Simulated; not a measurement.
Method: DFT PBE, scalar-relativistic, plane waves, PAW. Settings: cutoff 420 eV, Γ-centred meshes spaced at most about 0.3 Å⁻¹, and about 0.25 Å⁻¹ or finer for metals (2π included), Gaussian smearing. No spin polarisation in the final relaxations.

Temperature and zero-point effects are left out.

Two forms of Ag3O were relaxed alike.

A.

```
Ag O
1.0
    -2.61246    2.61246    2.61246
     2.61246   -2.61246    2.61246
     2.61246    2.61246   -2.61246
Ag O
3 1
Direct
  0.00000 0.50000 0.50000
  0.50000 0.00000 0.50000
  0.50000 0.50000 0.00000
  0.00000 0.00000 0.00000
```

B.

```
Ag O
1.0
     3.97658    0.00000    0.00000
     0.00000    3.97658    0.00000
     0.00000    0.00000    3.97658
Ag O
3 1
Direct
  0.50000 0.50000 0.00000
  0.50000 0.00000 0.50000
  0.00000 0.50000 0.50000
  0.00000 0.00000 0.00000
```

Question: Which form is favoured at zero pressure, and by what margin per atom?

Answer: B is lower, by 176 meV/atom. A has space group Im-3m (No. 229), 17.8 Å³/atom and no gap on its mesh; B has space group Pm-3m (No. 221), 15.7 Å³/atom and no gap. Counting Ag atoms around O (those within 1.25 times the shortest such distance or 1.15 times the sum of covalent radii; the shortest distance is added where it is long for a bond), A has O 6 from 2.6 Å and B has O 12 from 2.8 Å. The denser one is the lower, and pressure would at first widen the difference. Even the lower one lies +0.28 eV/atom against the reference forms of the elements (uncorrected), so neither is stable at this level. In A, around Ag lie 2 O at 2.61 Å and 4 Ag at 2.61 Å; around O lie 6 Ag at 2.61 Å. In B, around Ag lie 4 O at 2.81 Å and 8 Ag at 2.81 Å; O has 12 Ag at 2.81 Å. Both come from invented guesses. A third cell relaxed alike, in P-6m2, lies 200 meV/atom below the lower of the two. The part of the Crystallography Open Database at hand lists Ag3O in space group No. 162, which no cell shown has.

In Im-3m, Pm-3m an odd number of electrons in the primitive cell allows no gap without spin; a larger cell or a magnetic state could open one. Cells relaxed within their symmetry can be saddle points.

Run times: 3 of the runs behind this (PBE cell relaxation; inputs of 4 atoms) took 21 s to 2.5 min of wall time each, on one thread of Arm Neoverse V2. Launch command: `dft run input.yaml --threads 1 --pin off --max-ram 2560MiB --backend cpu --events-out ev --progress --plain --runs-dir out`. The hosts were shared, and the program was a development build.
